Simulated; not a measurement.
The calculation used DFT PBE, scalar-relativistic, plane waves, PAW. All cells share a 420 eV cutoff and Γ-centred k meshes spaced at most about 0.3 Å⁻¹ (about 0.25 or finer for metals, 2π included). No spin polarisation.

Each guess is relaxed in cell and atoms at zero pressure, on a coarse mesh first where it starts far from rest and then on a converged one. The steps can't lower the symmetry of the start, but it can rise. Energies are static (0 K, no zero-point motion).

Two unrelaxed guesses for Si₂Cl:

A.

```xyz
3
Lattice="3.4077 0.0000 0.0000 -1.7038 2.9511 0.0000 0.0000 0.0000 5.5647" Properties=species:S:1:pos:R:3 pbc="T T T"
Si    0.0000    1.9674    0.0000
Si    1.7039    0.9837    2.7824
Cl    0.0000    1.9674    2.0868
```

B.

```xyz
3
Lattice="2.0405 1.1781 3.3573 -2.0405 1.1781 3.3573 0.0000 -2.3562 3.3573" Properties=species:S:1:pos:R:3 pbc="T T T"
Si    0.0000    0.0000    2.5055
Si    0.0000    0.0000    7.5663
Cl    0.0000    0.0000    0.0000
```

Question: Where do they end, and which end is lower?

Answer: B ends lower, by 141 meV/atom. A: P3m1 at 18.7 Å³/atom → P3m1 at 25.2 Å³/atom; B: R-3m at 16.1 Å³/atom → R-3m at 23.9 Å³/atom. Counting Cl atoms around Si (those within 1.25 times the shortest such distance or 1.15 times the sum of covalent radii; a plus sign parts nearer from farther groups; the shortest distance is added where it is long for a bond; a slash parts the counts of unlike sites), the end of A has Si 1/3+3 from 4.0 Å and the end of B has Si 1. The end of A and the end of B both hold Si–Si nets. End of A. Conventional cell: a = 3.447 Å, c = 7.357 Å. Si on its first site is surrounded by 1 Cl at 2.06 Å and 3 Si at 2.43 Å; Si on its second site has 3 Si at 2.43 Å; Cl is surrounded by 1 Si at 2.06 Å. End of B. Conventional cell: a = 3.881 Å, c = 16.501 Å. Si has 3 Si at 2.34 Å and 1 Cl at 2.41 Å; Cl is surrounded by 2 Si at 2.41 Å.

Ends held by symmetry can be saddle points. Weakly bound directions are ill-defined at this level, which has no dispersion term (P3m1), and this can change margins and order among such cells. In R-3m, P3m1 an odd number of electrons in the primitive cell allows no gap without spin; a larger cell or a magnetic state could open one.
